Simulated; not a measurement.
**LuSe (rocksalt): zero-pressure volume and bulk modulus with PBEsol**

One table from this session's results is given with a row withheld; the runs are named, their logs left out.

Computed with an electronic-structure code (DFT PBEsol, scalar-relativistic, plane waves, PAW, unless a step's input says otherwise).

1 further run of the same task is left out (for a known fault of the program).

## Starting point

The structure is cubic, space group Fm-3m (No. 225). Conventional cell: a = 5.576 Å, b = 5.576 Å, c = 5.576 Å, α = 90.00°, β = 90.00°, γ = 90.00°. Lu (site symmetry m-3m) is surrounded by 6 Se at 2.79 Å. Around Se (site symmetry m-3m) lie 6 Lu at 2.79 Å.

As a file:

```cif
data_structure
_symmetry_space_group_name_H-M 'Fm-3m'
_symmetry_Int_Tables_number 225
_cell_length_a 5.5760
_cell_length_b 5.5760
_cell_length_c 5.5760
_cell_angle_alpha 90.000
_cell_angle_beta 90.000
_cell_angle_gamma 90.000
_cell_volume 173.37
loop_
_atom_site_label
_atom_site_type_symbol
_atom_site_symmetry_multiplicity
_atom_site_Wyckoff_symbol
_atom_site_fract_x
_atom_site_fract_y
_atom_site_fract_z
_atom_site_occupancy
Lu1 Lu 4 b 0.50000 0.00000 0.00000 1
Se1 Se 4 a 0.00000 0.00000 0.00000 1
```

At PBE, an earlier run found 3.12 GPa for this cell of 21.671 Å³/atom (8×8×8 mesh), no gap. The cell is compressed at this level.

The first run:

input.yaml reads:

```yaml
crystal:
  lattice:
    - [0.0, 2.7880013778, 2.7880013778]
    - [2.7880013778, 0.0, 2.7880013778]
    - [2.7880013778, 2.7880013778, 0.0]
  atoms:
    - { symbol: Lu, position: [0.5, 0.5, 0.5] }
    - { symbol: Se, position: [0.0, 0.0, 0.0] }
basis:
  ecutwfc: 420
  ecutrho_ratio: 4
kpoints:
  mp_grid: { grid: [8, 8, 8] }
hamiltonian:
  xc: pbesol
scf:
  occupations: { method: gaussian, width: 0.05 }
output:
  forces: true
  stress: true
  eigenvalues: true
```

Launch:

```bash
$ dft run input.yaml --threads 4 --pin off --max-ram 6144MiB --backend cpu --events-out ev --progress --plain --runs-dir out
```

Among the steps run: At the given cell; Stepping to 21.515 Å³/atom; Stepping to 21.415 Å³/atom; Volume × 0.98 of the new zero; Volume × 1.02 of the new zero; Volume × 0.96 of the new zero; Volume × 1.04 of the new zero.

One of the session's tables, all rows but one given; the rest of the session is left out.

It belongs to the step «Energy and pressure against volume». 

| volume (Å³/atom) | energy (meV/atom) | pressure (GPa) |
| --- | --- | --- |
| 20.558 | 10.76 | 4.17 |
| 20.987 | ? | ? |
| 21.415 | 0.00 | 0.00 |
| 21.843 | 2.41 | -1.77 |
| 22.272 | 9.32 | -3.36 |

**Question.** Estimate the row for volume (Å³/atom) = 20.987.

Worked estimate for «energy (meV/atom)». A straight line through the neighbours (20.558, 10.76) and (21.415, 0.00) gives 10.76 + (0.00 − 10.76) × (20.987 − 20.558) / (21.415 − 20.558) = 5.37; a parabola fitted to 3 rows on both sides gives 2.78.

As computed: energy (meV/atom): 2.60; pressure (GPa): 1.97. In «energy (meV/atom)» the line misses by +2.77 and the parabola by +0.18.

Wall time of the runs with 2 atoms in the input, where recorded: PBE single point, 0.94 s; PBEsol single point (7 runs), 1 to 1.2 s each. They ran on 4 threads of Arm Neoverse V1. The times give a sense of scale, and aren't a controlled comparison. The hosts were shared, and the program was a development build.
